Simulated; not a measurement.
How far is this AlIn₃As₄ from the hull?

Level of theory: DFT PBE, scalar-relativistic, plane waves, PAW. Settings: cutoff 420 eV, Γ-centred meshes spaced at most about 0.3 Å⁻¹, and about 0.25 Å⁻¹ or finer for metals (2π included), Gaussian smearing. No spin polarisation.

Energies over the elements count from the elements' standard structures at the same level, with no fitted energy shifts.

All energies are static (0 K, no zero-point motion). For metals, differences of a few meV/atom aren't resolved. The reference form of As is held partly by dispersion forces, which this level lacks.

The competitors are the elements and 3 reference phases of this chemical system (from databases or known types: AlAs, In3As, InAs), relaxed at the same level; other known phases may be missing.

The candidate was reached from: Al and In ordered on zinc blende sites.

```
Al In As
1.0
    -3.03225    3.03225    6.05938
     3.03225   -3.03225    6.05938
     3.03225    3.03225   -6.05938
Al In As
1 3 4
Direct
  0.00000 0.00000 0.00000
  0.25000 0.75000 0.50000
  0.50000 0.50000 0.00000
  0.75000 0.25000 0.50000
  0.11715 0.11715 0.47345
  0.35629 0.88285 0.00000
  0.64371 0.64371 0.52655
  0.88285 0.35629 0.00000
```

Task: Where does it stand against these competitors?

Result: Too close to call. Its formation energy is -0.299 eV/atom. The lowest competing mixture at this composition is this:

| phase | space group | source | share of atoms | ΔE_f (eV/atom) |
| --- | --- | --- | --- | --- |
| AlAs | F-43m (No. 216) | COD | 0.2500 | -0.487 |
| InAs | F-43m (No. 216) | COD | 0.7500 | -0.244 |

The mixture lies at -0.305 eV/atom, and the candidate lies level with it within the noise. The candidate matches no cell in the subsets of the Crystallography Open Database and the Materials Project at hand.
